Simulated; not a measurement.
Computed with an electronic-structure code, DFT PBE, scalar-relativistic, plane waves, PAW. All cells share a 420 eV cutoff and Γ-centred k meshes spaced about 0.3 Å⁻¹ or finer (0.25 for metals, 2π included). No spin polarisation.

Temperature and zero-point effects are left out.

Two forms of Li4Zr3O were relaxed alike.

A.

```yaml
crystal:
  lattice:
    - [5.23582, -1.50864, 0.00000]
    - [5.23582, 1.50864, 0.00000]
    - [-0.38942, 0.00000, 9.28013]
  atoms:
    - { symbol: Li, position: [0.60872, 0.60872, 0.04338] }
    - { symbol: Li, position: [0.95201, 0.95201, 0.18900] }
    - { symbol: Li, position: [0.04799, 0.04799, 0.81100] }
    - { symbol: Li, position: [0.39128, 0.39128, 0.95662] }
    - { symbol: Zr, position: [0.22538, 0.22538, 0.36444] }
    - { symbol: Zr, position: [0.50000, 0.50000, 0.50000] }
    - { symbol: Zr, position: [0.77462, 0.77462, 0.63556] }
    - { symbol: O, position: [0.00000, 0.00000, 0.00000] }
```

B.

```yaml
crystal:
  lattice:
    - [3.14886, 0.00000, 0.00000]
    - [-1.57443, 2.72699, 0.00000]
    - [0.00000, 0.00000, 17.31055]
  atoms:
    - { symbol: Li, position: [0.66667, 0.33333, 0.53900] }
    - { symbol: Li, position: [0.33333, 0.66667, 0.46100] }
    - { symbol: Li, position: [0.66667, 0.33333, 0.29825] }
    - { symbol: Li, position: [0.33333, 0.66667, 0.70175] }
    - { symbol: Zr, position: [0.00000, 0.00000, 0.00000] }
    - { symbol: Zr, position: [0.66667, 0.33333, 0.84998] }
    - { symbol: Zr, position: [0.33333, 0.66667, 0.15002] }
    - { symbol: O, position: [0.00000, 0.00000, 0.50000] }
```

Question: Which is lower in energy, and by how much?

Answer: They are level within the accuracy (under 1 meV/atom apart). A has space group C2/m (No. 12), 18.3 Å³/atom and no gap on its mesh; B has space group P-3m1 (No. 164), 18.6 Å³/atom and no gap. In A, Li on its first site has 2 O at 1.92 Å, 1 Li at 2.38 Å, 4 Li at 2.64–2.69 Å, 2 Li at 3.02 Å, 2 Li at 3.45 Å and 2 Zr at 3.52 Å; Zr on a site of symmetry m is surrounded by 7 Zr at 2.96–3.11 Å, 3 Li at 3.23–3.30 Å and 2 Li at 3.52 Å; around O lie 6 Li at 1.85–1.92 Å; 2 more sites not described. In B, Li on its first site has 3 O at 1.94 Å, 3 Li at 2.26 Å, 6 Li at 3.15 Å and 3 Li at 3.35 Å; Zr on a site of symmetry -3m is surrounded by 12 Zr at 3.15–3.17 Å; O is surrounded by 6 Li at 1.94 Å; 2 more sites not described. Both come from trial cells of a structure search, whose lowest cell (I4/mmm, 18.6 Å³/atom) lies 62 meV/atom below the lower of the two.

For metals, differences of a few meV/atom aren't resolved. Trial moments fell under 0.15 μB along the way in C2/m and P-3m1; another start might hold them. With atoms moved at random, A came back. B had no clear such test and can be a saddle point. Some types were kept out of the candidates beforehand, so the set may lack a known form.

Wall times with 8 atoms in the input, where recorded: PBE single point (2 runs), 5.1 to 17 s each; PBE cell relaxation (3 runs), 29 s to 2.9 min each. They ran on one thread of Intel Xeon 6975P-C (Granite Rapids). Launch command: `dft run input.yaml --threads 1 --pin off --max-ram 2560MiB --backend cpu --events-out ev --progress --plain --runs-dir out`. Each time covers all that its run computed. The hosts were shared with other jobs. The program was a development build.
